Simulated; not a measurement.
## Is this Cs3Cd2CoCl8 result the lowest state?

System: Cs3Cd2CoCl8, a small unrelaxed cell with one substitutional d or f atom; the cell holds 14 atoms. One Cs of COD entry 2310671 is replaced by Co, with no charge compensation. All atoms are displaced slightly at random.

Method: DFT, PBE+U, PAW, plane waves, scalar-relativistic.

```yaml
crystal:
  lattice:
    - [5.26, 0.0, 0.0]
    - [0.0, 5.26, 0.0]
    - [0.0, 0.0, 16.88]
  atoms:
    - { symbol: Cs, position: [0.01058183, 0.98558701, 0.35846831] }
    - { symbol: Cs, position: [0.50176616, 0.5087776, 0.14353464] }
    - { symbol: Cd, position: [0.00252007, 0.99794323, 0.00231725] }
    - { symbol: Cl, position: [0.00451419, 0.99824039, 0.14948727] }
    - { symbol: Cl, position: [0.49611783, 0.48691823, 0.35081986] }
    - { symbol: Cl, position: [0.00345112, 0.50294851, 0.00126153] }
    - { symbol: Cl, position: [0.50888257, 0.00324515, 0.00202791] }
    - { symbol: Cs, position: [0.49459499, 0.49184114, 0.85616471] }
    - { symbol: Co, position: [0.97757398, 0.99262117, 0.64173082], spin: 1.95 }
    - { symbol: Cd, position: [0.49998428, 0.49787569, 0.49792012] }
    - { symbol: Cl, position: [0.50558462, 0.50212974, 0.64555362] }
    - { symbol: Cl, position: [0.99639943, 0.00206291, 0.85074495] }
    - { symbol: Cl, position: [0.50534589, 0.99501462, 0.49878306] }
    - { symbol: Cl, position: [0.99967007, 0.50183191, 0.49894637] }
  symmetry: { detect: false, time_reversal: true }
magnetization:
  spin_polarized: true
hamiltonian:
  xc: pbe
  pseudopotentials: { kind: paw }
  hubbard:
    sites:
      - { site: 8, l: d, u_eff: 3.32, starting_ns: [{ spin: up, occupation_matrix: s8up }, { spin: down, occupation_matrix: s8down }] }
    occupation_matrices:
      s8up:
        matrix:
          - [0.999999, 0.0, 0.0, 0.0, 0.0]
          - [0.0, 0.999999, 0.0, 0.0, 0.0]
          - [0.0, 0.0, 0.999999, 0.0, 0.0]
          - [0.0, 0.0, 0.0, 0.999999, 0.0]
          - [0.0, 0.0, 0.0, 0.0, 0.999999]
      s8down:
        matrix:
          - [0.179724, -0.235935, -0.278222, 0.103161, 0.060887]
          - [-0.235935, 0.310693, 0.357153, -0.162539, -0.067226]
          - [-0.278222, 0.357153, 0.598083, 0.170208, 0.080264]
          - [0.103161, -0.162539, 0.170208, 0.927575, -0.033867]
          - [0.060887, -0.067226, 0.080264, -0.033867, 0.983925]
basis:
  ecutwfc: 420
kpoints:
  mp_grid: { grid: [3, 3, 1] }
scf:
  occupations: { method: gaussian, width: 0.01 }
  lower_state_search: "off"
  max_iter: 200
output:
  forces: true
  stress: true
  write_density: true
  write_potential: true
  elf: true
  volumetric_format: npy
```

Command:
```sh
dft run input.yaml --threads 4 --pin off --max-ram 9216MiB --backend cpu --events-out ev --progress --plain --runs-dir out
```

Wall time and machine: 5.2 min on 4 threads of Intel(R) Xeon(R) Processor @ 2.50GHz (Skylake/Cascade Lake), on a shared host, peak memory 1.8 GiB.

The end of the output:

```
SCF converged after 56 iterations
Stability not told: the SCF's own minimisation came to no verdict on its close; the lowest value that the minimisation read is 3.5e-3 (residual 2.0e-3): no lower mode is shown, and none is ruled out
Magnetization: 2.0000 μB (71.0000 up, 69.0000 down)
Absolute magnetization: 2.0697 μB (∫|ρ↑−ρ↓|, with the PAW one-centre terms)
Spin contamination: 0.0040 ħ² per cell (⟨S²⟩ above its minimum at these occupations)
Per-site moments (μB) at R_I (Å): [(-0.0001, 1.4349), (-1.3694e-6, 1.4441), (-0.0002, 1.0247), (-5.4430e-5, 1.0247), (-8.4767e-5, 1.0245), (-0.0003, 1.0740), (-0.0003, 1.0711), (-2.3129e-6, 1.4668), (1.9893, 1.4284), (-0.0001, 1.0245), (-0.0049, 1.0280), (-0.0028, 1.0555), (-0.0038, 1.0787), (-0.0041, 1.0842)]
Free energy (F): -47298.881250 eV
Harris-Foulkes:  -47298.881250 eV  (|F-HF|=1.83e-8)
Internal energy: -47298.881250 eV  (E = F + TS)
E sigma→0 (E₀):  -47298.881250 eV
Fermi energy:    3.454841 eV
--- Specified on-site occupations, and those of the state reported ---
  electrons in the specified blocks: 8.0000 specified, 7.9701 found
  site 8 (l=d) ↓: largest change of an orbital's occupation 0.9966; electrons 3.0000 specified, 2.9845 found; spectral distance 0.0136
  site 8 (l=d) ↑: largest change of an orbital's occupation 0.0039; electrons 5.0000 specified, 4.9856 found; spectral distance 0.0069
--- Forces (eV/Å), atoms counted from 1 ---
  atom   1  Cs    -0.04473084     0.05673634     0.01451833
  atom   2  Cs     0.01073518    -0.04318900    -0.02714800
  atom   3  Cd     0.11943103     0.08931384    -0.30408357
  atom   4  Cl     0.01833294     0.03261868     0.77269905
  atom   5  Cl     0.02694634     0.01327669    -0.76837778
  atom   6  Cl     0.01511312    -0.12491775    -0.03134972
  atom   7  Cl    -0.22720702     0.00522016    -0.04386471
  atom   8  Cs     0.02385241     0.03911085    -0.04136158
  atom   9  Co    -0.20806237    -0.06603504    -0.31131982
  atom  10  Cd    -0.01421998    -0.06539803     0.12853633
  atom  11  Cl     0.11622373     0.01457760     0.76275436
  atom  12  Cl     0.03423543    -0.01174376    -0.77888986
  atom  13  Cl     0.08088822     0.09246324     0.31782996
  atom  14  Cl     0.04846025    -0.03202481     0.31005377
--- Stress (GPa, compression-positive) ---
        0.806874      -0.009562      -0.109989
       -0.009577       0.804572      -0.109571
       -0.110017      -0.109556       1.444337
  P = ⅓ Tr σ = 1.0186 GPa (10.186 kbar)
```

A static U favours moments and orbital order; the result depends on U and need not be the measured state. With one magnetic atom in the cell its copies can only be parallel; orders in a larger cell may lie lower.

Site moments are taken inside atomic spheres and don't add up to the total.

Eigenvalues of the Hubbard occupation matrices: Co9 up 1.00 1.00 1.00 1.00 1.00, down 0.00 0.00 0.99 0.99 0.99.

Q: The run converged. Is this the lowest state of the cell, and if not, what lies lower and how is it reached?

A: No lower state turned up: it is the lowest of 2 states reached by 11 converged runs, and the next lies 185 meV/atom higher (non-magnetic (no spin polarisation), a gap of 1.15 eV on the k-mesh). The typed fillings weren't kept. That doesn't prove a ground state. Orders that need a larger cell or non-collinear spins weren't tried.
